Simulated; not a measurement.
Runs of the program on CrN. It takes space group Pm-3m (No. 221, cubic). Conventional cell: a = 2.606 Å, b = 2.606 Å, c = 2.606 Å, α = 90.00°, β = 90.00°, γ = 90.00°. Around Cr (site symmetry m-3m) lie 8 N at 2.26 Å. N (site symmetry m-3m) has 8 Cr at 2.26 Å as nearest neighbours. The cell comes from a database or a generator and needn't be the stable form of this composition.

```csv
task,level,U,cell,k mesh,points for each segment of the path,hubbard projectors,double counting,mesh quality,gap on the mesh (eV),pressure (GPa),moment (μB),relaxed volume (Å³/atom)
band structure,PBE+U,Cr d U = 3 eV,as given,10 × 10 × 10,14,ortho-atomic (the default),fll (the default),not flagged,none,20.3,(a),-
band structure,PBE+U,Cr d U = 2 eV,as given,10 × 10 × 10,14,ortho-atomic (the default),fll (the default),not flagged,none,15.8,(b),-
relaxation of cell and atoms,HSE03,-,relaxed,5 × 5 × 5,-,-,-,coarse,none,-,0.89,7.61
band structure,PBE+U,Cr d U = 1 eV,as given,10 × 10 × 10,14,ortho-atomic (the default),fll (the default),not flagged,none,-25.2,(c),-
relaxation of cell and atoms,HSEsol,-,relaxed,5 × 5 × 5,-,-,-,coarse,none,-,0.89,7.42
```

Alike in all rows: potentials or basis built-in PAW; spin collinear, ferromagnetic start; cutoff (eV) 420; smearing fermi-dirac 0.05 eV.

**Question.** Estimate the missing entries.

**Answer.** (a) 3.00; (b) 2.98; (c) 1.15.

Caveats: some runs use coarse meshes; the magnetic or orbital state may not be the lowest; a cell with one magnetic atom can't hold antiferromagnetic order, which such compounds often take; the plane-wave basis is chosen anew once the cell has moved, so the energies of steps on either side of that aren't comparable (some runs); the PAW data sets come from PBE, with cores solved anew for the run's functional, which leaves a small shift of forces and pressure (some runs); the volume moved by over 15 % (some runs).

A k mesh can miss the band edges.

A gap of «none» marks a metal or a gap under the smearing width.

Not every run made on this cell is shown here.

Wall time of the runs with 2 atoms in the input: PBE+U band structure (3 runs), 5.1 s to 2.1 min each on 2 threads of Arm Neoverse N1; HSEsol cell relaxation, 62 s on one NVIDIA H100 GPU, with 2 threads of AMD EPYC 7R13 (Zen 3); HSE03 cell relaxation, 1.7 min on one NVIDIA H100 GPU, with 2 threads of AMD EPYC 7R13 (Zen 3). Launch command of the longest: `dft run input.yaml --threads 2 --pin off --max-ram 5632MiB --backend cpu --events-out ev --progress --plain --runs-dir out`. Each time covers all that its run computed. The hosts were shared, so the times are rough. The program was a development build.
